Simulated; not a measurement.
# GaF: convergence with n extra bands

The system is GaF.

```
Ga F
1.0
     0.00000    2.57696    2.57696
     2.57696    0.00000    2.57696
     2.57696    2.57696    0.00000
Ga F
1 1
Cartesian
  1.2657 1.2969 1.2524
  -0.0051 0.0098 -0.0341
```

The cell was built by a generator and needn't be a form met in nature.

The cell isn't the ideal one: atoms moved at random, drawn with an rms of 0.05 Å.

- Program: an electronic-structure code
- Task: convergence study
- Functional: PBE
- Potentials or basis: built-in PAW
- Cutoff: 420 eV (not typed: the program's choice for these potentials)
- k mesh: 7 × 7 × 7
- Occupations: fermi-dirac, width 0.1 eV
- Spin: no spin polarisation

These are the settings of the first run; the series varies n extra bands, with any setting tied to it.

Hardware: 2 threads of Arm Neoverse V2, with other jobs on the host.

```
n extra bands  energy less the tightest run, at zero smearing (meV/atom)  SCF cycles  CPU time (s)  peak memory (GiB)
            1                                                       0.00           6           6.5               0.35
            2                                                       0.00           6           5.3               0.36
            4                                                       0.00           7           6.2               0.36
            8                                                       0.00           7           7.9               0.38
           16                                                       0.00           7           9.8               0.41
           32                                                       0.00           7            13               0.49
```

Against the tightest run, the energy stays within 1 meV/atom from 1 on. The tightest run that finished is the yardstick and may itself not be fully converged.
